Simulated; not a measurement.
**Polymorphs of Zn3In4O**

These are results of an electronic-structure code, DFT PBE, scalar-relativistic, plane waves, PAW, not measurements. All cells share a 420 eV cutoff and Γ-centred k meshes spaced at most about 0.3 Å⁻¹ (about 0.25 or finer for metals, 2π included). No spin polarisation.

Energies over the elements count from the elements' standard structures at the same level (O₂ as a molecule), with no fitted energy shifts.

Temperature and zero-point effects are left out. Larger cells and other orderings weren't all tried, so the list isn't exhaustive. For metals, differences of a few meV/atom aren't resolved.

Invented guesses were relaxed alike, and ends that match in structure were merged. ΔE counts from the first row. Coordination counts In or Zn atoms around O (for each partner element, those within 1.25 times its shortest distance or 1.15 times the sum of covalent radii, where it is the nearest in units of that sum or under 1.3; the shortest distance is added where it exceeds 1.18 times the sum of covalent radii). The ends were matched against large subsets of the Crystallography Open Database and the Materials Project, so a missing match doesn't prove that a structure is unreported.

```csv
#,reached from,type and space group,atoms,Å³/atom,coordination,ΔE (meV/atom),gap on mesh (eV),in databases
1,a cell proposed by chemical analogy,P3m1 (No. 156),8,20.9,O 4,0,0.00,no match
2,random cell,R3m (No. 160),8,21.2,O 4,47,0.00,no match
3,a cell proposed by chemical analogy,P-3m1 (No. 164),8,20.1,O 6 from 2.5 Å,69,0.00,no match
4,Mg3ZnO4 type (Cmmm),Cmmm (No. 65),8,21.1,O 6,83,0.00,no match
5,Na3SbSe4 type (I-43m),I-43m (No. 217),8,21.5,O 4,90,0.00,no match
6,Pt4SeS3 type (P-4m2),P-4m2 (No. 115),8,22.4,O 4,108,0.00,no match
```

The lowest: Space group P3m1 (No. 156), trigonal, a = 3.281 Å, c = 17.946 Å. Zn on its first site is surrounded by 3 O at 2.06 Å, 3 Zn at 2.79 Å and 9 Zn at 3.28–3.35 Å; Zn on its second site is surrounded by 1 O at 1.95 Å, 3 In at 2.92 Å and 9 Zn at 3.28–3.35 Å; Zn on its third site has 3 Zn at 2.79 Å, 1 O at 2.86 Å, 3 In at 3.03 Å and 6 Zn at 3.28 Å; In on its first site has 3 Zn at 3.03 Å and 9 In at 3.28–3.43 Å; O is surrounded by 4 Zn at 1.95–2.06 Å and 1 Zn at 2.86 Å; 3 more sites not described. Its energy over the elements is −0.22 eV/atom. It lies below the elements, which doesn't yet make it stable against other compounds or structures. An observed structure of this formula, if there is one, may be missing.

Space group P3m1 (No. 156). a = 3.281 Å, b = 3.281 Å, c = 17.946 Å, α = 90.00°, β = 90.00°, γ = 120.00°
```json
{"atom": "Zn", "site": "1b", "symmetry": "3m.", "x": "0.3333", "y": "0.6667", "z": "0.9648"}
{"atom": "Zn", "site": "1a", "symmetry": "3m.", "x": "0.0000", "y": "0.0000", "z": "0.1187"}
{"atom": "Zn", "site": "1a", "symmetry": "3m.", "x": "0.0000", "y": "0.0000", "z": "0.8506"}
{"atom": "In", "site": "1c", "symmetry": "3m.", "x": "0.6667", "y": "0.3333", "z": "0.7186"}
{"atom": "In", "site": "1b", "symmetry": "3m.", "x": "0.3333", "y": "0.6667", "z": "0.2423"}
{"atom": "In", "site": "1a", "symmetry": "3m.", "x": "0.0000", "y": "0.0000", "z": "0.5596"}
{"atom": "In", "site": "1c", "symmetry": "3m.", "x": "0.6667", "y": "0.3333", "z": "0.3993"}
{"atom": "O", "site": "1a", "symmetry": "3m.", "x": "0.0000", "y": "0.0000", "z": "0.0101"}
```

The second: Space group R3m (No. 160), trigonal, a = 8.317 Å, c = 8.491 Å. Around Zn lie 1 O at 2.02 Å, 5 In at 2.93–2.99 Å and 2 Zn at 3.25 Å; around In on a site of symmetry 3m lie 1 O at 2.24 Å, 3 Zn at 2.93 Å and 3 In at 2.99 Å; In on a site of symmetry m is surrounded by 4 Zn at 2.98–2.99 Å, 1 In at 2.99 Å, 2 In at 3.17 Å and 1 Zn at 3.51 Å; O is surrounded by 3 Zn at 2.02 Å and 1 In at 2.24 Å. Counting In or Zn atoms around O, the first and the second both have O 4. Cells relaxed within their symmetry can be saddle points.

```
CELL_PARAMETERS angstrom
4.15831 2.40080 2.83027
-4.15831 2.40080 2.83027
0.00000 -4.80160 2.83027
ATOMIC_POSITIONS crystal
Zn 0.84367 0.23412 0.84367
Zn 0.84367 0.84367 0.23412
Zn 0.23412 0.84367 0.84367
In 0.62060 0.62060 0.62060
In 0.37513 0.99389 0.37513
In 0.37513 0.37513 0.99389
In 0.99389 0.37513 0.37513
O 0.88398 0.88398 0.88398
```

Some structure types and database cells were kept out of the candidates from the start, so a known form may be missing.
